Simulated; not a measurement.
A relaxed cell of Ti3Si8Mo is given with its symmetry left out. The cell was found from a structure generator's guess, not taken from experiment.

All numbers below come from DFT PBE, scalar-relativistic, plane waves, PAW. Cutoff 420 eV, Γ-centred mesh, Gaussian smearing, no spin polarisation.

```xyz
12
Lattice="4.5468 0.0000 0.0000 0.0000 4.5468 0.0000 0.0000 0.0000 8.1901" Properties=species:S:1:pos:R:3 pbc="T T T"
Ti    0.0000    2.2734    4.0950
Ti    2.2734    0.0000    4.0950
Ti    2.2734    2.2734    0.0000
Si    0.0000    0.0000    5.4887
Si    0.0000    2.2734    1.3468
Si    2.2734    0.0000    1.3468
Si    2.2734    2.2734    5.5713
Si    0.0000    0.0000    2.7014
Si    0.0000    2.2734    6.8433
Si    2.2734    0.0000    6.8433
Si    2.2734    2.2734    2.6188
Mo    0.0000    0.0000    0.0000
```

Energies over the elements count from the elements' standard structures at the same level, with no fitted energy shifts.

(1) Find its symmetry and describe it.

(2) What is its formation energy per atom?

(3) Is it a metal?

## Answers

(1) P4/mmm (No. 123). Conventional cell: a = 4.547 Å, c = 8.190 Å. Ti on a site of symmetry mmm is surrounded by 10 Si at 2.67–2.75 Å and 4 Ti at 3.22 Å; Ti on a site of symmetry 4/mmm is surrounded by 10 Si at 2.62–2.64 Å and 4 Mo at 3.22 Å; Si on a site of symmetry 4mm is surrounded by 5 Si at 2.65–2.79 Å, 4 Ti at 2.67 Å, 1 Mo at 2.70 Å and 4 Si at 3.22 Å; Mo is surrounded by 10 Si at 2.64–2.70 Å and 4 Ti at 3.22 Å; 2 more sites not described.

(2) −0.41 eV/atom. It lies below the elements, which doesn't yet make it stable against other compounds or structures.

(3) Yes, bands cross the Fermi level on the 8×8×6 mesh.

The last run used an 8×8×6 mesh (in the run's order of axes) for its 12-atom cell and Gaussian smearing of 0.10 eV. Symmetry constrained the relaxation, so the result can be a saddle point.

Wall times with 12 atoms in the input, where recorded: PBE single point (2 runs), 8.5 to 41 s each; PBE cell relaxation (2 runs), 71 s to 4.1 min each. They ran on one thread of Arm Neoverse V1. Launch command: `dft run input.yaml --threads 1 --pin off --max-ram 2560MiB --backend cpu --events-out ev --progress --plain --runs-dir out`. Each time covers all that its run computed. The hosts were shared, so the times are rough. The program was a development build.
